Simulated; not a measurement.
**Two states of NiCl2**

```xyz
6
Lattice="5.7754 0.0000 0.0000 0.0000 5.7754 0.0000 0.0000 0.0000 3.7965" Properties=species:S:1:pos:R:3 pbc="T T T"
Ni    0.0000    0.0000    0.0000
Ni    2.8877    2.8877    1.8982
Cl    1.7557    1.7557    0.0000
Cl    4.0197    4.0197    0.0000
Cl    4.6435    1.1320    1.8982
Cl    1.1320    4.6435    1.8982
```

Single point with PBE, with U_eff = 6.79 eV on Ni d (all-electron-ortho-atomic projectors). Cutoff 420 eV, PAW datasets, 4×4×6 Γ-centred k mesh, fermi-dirac filling (width 0.1 eV).

State A: Ni1 up, Ni2 up (collinear spin). State B: Ni1 down, Ni2 up (collinear spin).

Problem. Compare the two self-consistent states.

Solution. State B is lower by 8.7 meV an atom at zero smearing.

```json
{"state": "A", "free energy (meV/atom)": "8.7", "largest moment in a small sphere (μB)": "1.77", "net moment (μB/cell)": "4.00", "gap on mesh (eV)": "2.35", "pressure (GPa)": "-1.6", "largest force (eV/Å)": "0.09"}
{"state": "B", "free energy (meV/atom)": "0.0", "largest moment in a small sphere (μB)": "1.74", "net moment (μB/cell)": "0.00", "gap on mesh (eV)": "2.47", "pressure (GPa)": "-1.8", "largest force (eV/Å)": "0.09"}
```

Origin: a known structure type with other elements, at an estimated volume, so it need not be a known compound. Caveats: gaps of Fe, Co and Ni magnets come out low on these datasets.

Of two timed runs behind this (inputs of 6 atoms), the shorter took 63 s of wall time and the longer 3.4 min, on one thread (processor not recorded). The program was a development build.
